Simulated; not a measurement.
input.yaml

```yaml
crystal:
  lattice:
    - [0.0, 4.1687677301, 4.1687677301]
    - [4.1687677301, 0.0, 4.1687677301]
    - [4.1687677301, 4.1687677301, 0.0]
  atoms:
    - { symbol: Yb, position: [0.125, 0.125, 0.125] }
    - { symbol: Yb, position: [0.875, 0.875, 0.875] }
hamiltonian:
  xc: pbesol
  pseudopotentials:
    kind: paw
    paw:
      Yb: "pseudopotentials/Yb.paw"
basis:
  ecutwfc: 420
  fft_grid_basis: typed
kpoints:
  mp_grid: { grid: [11, 11, 11], shift: [0, 0, 0] }
magnetization:
  spin_polarized: false
scf:
  occupations: { method: fermi_dirac, width: 0.1 }
```

and its output:

```
Warning: the record states the generating functional pbe (its physics header spells it `PBE`), which answers neither for hamiltonian.xc's functional nor for the pbesol family's — results may be inconsistent (PPs are generated against a specific XC)
band count auto-derived: 30 (N_el = 48.0; filled up to band 24; 29 by the electrons, moments and atoms)
Engine: dft, x86_64-unknown-linux-gnu
Pseudopotentials: kind: paw
Pseudopotential: Yb, paw, valence charge 24, recommended cutoff 420 eV (normal) 
Functional definition: PBEsol
  exchange = pbesol_x
  correlation = pbesol_c
Crystal: 2 atoms, lattice volume = 144.895 Å³
Basis set: ecut = 420 eV, 2741 PW (Γ)
Bands: 30, of which v1, the nominal top of the filled ones, is band 24 counted from 1 (23 counted from 0)
Symmetry: 48 space group operations
Space group: Fd-3m (ITA 227), of the structure as read, at distance tolerance 5.3e-5 Å
k-points: 56 of 1331
Non-local potential: Yb, projectors of the file, l = 0: 3, l = 1: 2, l = 2: 2, l = 3: 3
PAW form: soft (Blöchl's): semilocal exchange-correlation on the pseudo side does not see the compensation charge
PAW frozen core: Yb, regenerated for the run's functional, and the local potential with it (the file was generated under x = pbe(κ = 0.804, μ = 0.2195149727645171), c = pbe(β = 0.06672455060314922))
PAW one-centre angular grid: Yb, 590 points (default); XC on 64 Gauss nodes
Initial density: superposition of atomic densities (neutral atoms: chi_scale 0, normalization atom), corrected by the library's trained network
Initial wavefunctions: pseudopotential atomic-orbital guess
Functional: x = pbesol(κ = 0.804, μ = 0.12345679012345678), c = pbesol(β = 0.046)
SCF iter   1: F=—  HF=-27350.455956 eV  |F-HF|=—  |Δ(HF+E_count)|=         —  Δρ=6.62e-3  dr2=5.25e-2  ethr=1.77e-3  ⟨swp⟩=6.0  Hψ=7527  notcnv=0
SCF iter   2: F=—  HF=-27350.783234 eV  |F-HF|=—  |Δ(HF+E_count)|=   3.27e-1  Δρ=7.60e-2  dr2=7.52e0  ethr=1.09e-4  ⟨swp⟩=3.0  Hψ=5208  notcnv=0
SCF iter   3: F=—  HF=-27350.437251 eV  |F-HF|=—  |Δ(HF+E_count)|=   3.46e-1  Δρ=4.75e-3  dr2=2.94e-2  ethr=1.09e-4  ⟨swp⟩=3.0  Hψ=4865  notcnv=0
SCF iter   4: F=—  HF=-27350.434431 eV  |F-HF|=—  |Δ(HF+E_count)|=   2.82e-3  Δρ=2.52e-3  dr2=8.41e-3  ethr=6.12e-5  ⟨swp⟩=1.0  Hψ=2057  notcnv=0
SCF iter   5: F=—  HF=-27350.434810 eV  |F-HF|=—  |Δ(HF+E_count)|=   3.80e-4  Δρ=2.52e-3  dr2=8.41e-3  ethr=1.75e-5  ⟨swp⟩=1.5  Hψ=1757  notcnv=0
SCF iter   6: F=—  HF=-27350.433811 eV  |F-HF|=—  |Δ(HF+E_count)|=   9.99e-4  Δρ=1.17e-3  dr2=1.91e-3  ethr=1.75e-5  ⟨swp⟩=2.0  Hψ=2575  notcnv=0
SCF iter   7: F=—  HF=-27350.433629 eV  |F-HF|=—  |Δ(HF+E_count)|=   1.82e-4  Δρ=4.43e-5  dr2=1.75e-6  ethr=3.97e-6  ⟨swp⟩=1.6  Hψ=2307  notcnv=0
SCF iter   8: F=—  HF=-27350.433630 eV  |F-HF|=—  |Δ(HF+E_count)|=   6.74e-7  Δρ=9.27e-5  dr2=1.33e-5  ethr=3.64e-9  ⟨swp⟩=3.3  Hψ=4401  notcnv=0
SCF iter   9: F=—  HF=-27350.433627 eV  |F-HF|=—  |Δ(HF+E_count)|=   2.77e-6  Δρ=3.51e-5  dr2=1.79e-6  ethr=3.64e-9  ⟨swp⟩=2.0  Hψ=3113  notcnv=0
SCF iter  10: F=-27350.433627 eV  HF=-27350.433627 eV  |F-HF|=5.24e-9  |Δ(HF+E_count)|=   1.46e-7  Δρ=2.47e-6  dr2=6.15e-9  ethr=2.08e-10  ⟨swp⟩=2.6  Hψ=5077  notcnv=0
SCF 1 converged in 10 iterations: F = -27350.433627 eV  dr2 = 6.15e-9
SCF converged after 10 iterations
Free energy (F): -27350.433627 eV
Harris-Foulkes:  -27350.433627 eV  (|F-HF|=5.24e-9)
Internal energy: -27350.276051 eV  (E = F + TS)
E sigma→0 (E₀):  -27350.354839 eV
Entropy (-TS):   -0.157576 eV (-78.788 meV/atom)
Fermi energy:    4.035075 eV
--- Per-component energies (eV) ---
  E_band       = -332.246335
  E_kinetic    = 694.477992
  E_local      = -16068.206096  (includes V_loc(G=0)·N_el)
  E_nonlocal   = 1136.553894
  E_hartree    = 7046.921327
  E_xc         = -314.717803
  E_vxc        = -393.135617  (∫ρ·V_xc dr)
  E_paw        = -14488.767036  (= ΣΔE_a)
  E_vpaw       = 204.213902  (= ΣTr[D̂ρ^β])
  E_aug_tail   = 0.000005  (compensation charges beyond the density's cutoff)
  E_ewald      = -5358.796721
  E_core_change = 2.258388  (= ΣΔE_core)
  E_smearing   = -0.157576  (= −TS)
  E_closure    = -0.000000  (closes the sum)
  Σ components = -27350.433627   (vs F -27350.433627, Δ=0.00e0)
```

Time and hardware: the run behind this (2 atoms in its input) took 7.4 s of wall time on 2 threads of Intel Xeon Platinum 8259CL (Skylake/Cascade Lake). The host was shared with other jobs. The program was a development build.
